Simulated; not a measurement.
## FePt: which magnetic state is lowest?

The calculation used DFT PBE, scalar-relativistic, plane waves, PAW.

```yaml
crystal:
  lattice:
    - [3.05928, 0.00000, 0.00000]
    - [0.00000, 3.05928, 0.00000]
    - [0.00000, 0.00000, 3.05928]
  atoms:
    - { symbol: Fe, position: [0.00000, 0.00000, 0.00000] }
    - { symbol: Pt, position: [0.50000, 0.50000, 0.50000] }
```

```
plane-wave cutoff                               : 420 eV
Γ-centred k-mesh                                : 14×14×14
occupation rule                                 : Gaussian smearing, 0.1 eV
list of starting moments (μB, in atom order)    : 3 0
check for lower electronic states after the SCF : off
```

All runs keep this geometry, which isn't relaxed for the lowest state (largest force there 0.000 eV/Å, pressure -0.7 GPa) and needn't be a stable compound; relaxing each order would shift the differences by some 60 meV/atom, going by the pressures and a bulk modulus of about 150 GPa. A propagation vector, in units of the reciprocal vectors, doubles the cell, which takes an equally dense mesh. The large starts are 4.5 0 μB. The small starts are 0.5 0 μB. Spin–orbit coupling is left out, which for heavy magnetic ions can matter as much as these differences. Site moments are spin moments in atom-centred spheres that scale with the neighbour distance. The states are those that the runs reached from these starts; a lower one can exist.

```tsv
start	ends	energy above lowest (meV/atom)	site moments (μB)	gap on mesh (eV)	P (GPa)
no spin	non-magnetic	529	none over 0.05	metal	-14.6
ferromagnetic	ferromagnetic	40.8	Fe +3.07, Pt +0.39	metal	0.0
large parallel starting moments	ferromagnetic	40.8	Fe +3.07, Pt +0.39	metal	0.0
antiferromagnetic, doubled cell, propagation vector (0, 0, 1/2)	antiferromagnetic	0.00	Fe +3.08, Fe -3.08	metal	-0.7
antiferromagnetic, doubled cell, propagation vector (0, 1/2, 1/2)	antiferromagnetic	72.1	Fe +2.96, Fe -2.96	metal	-0.7
antiferromagnetic, doubled cell, propagation vector (1/2, 1/2, 1/2)	antiferromagnetic	6.81	Fe +3.05, Fe -3.05	metal	-0.8
small parallel starting moments	ferromagnetic	40.8	Fe +3.07, Pt +0.39	metal	0.0
```

Cost: 7 runs of about 1.9 core-minutes in all, on Intel Xeon 6975P-C (Granite Rapids) (shared hosts).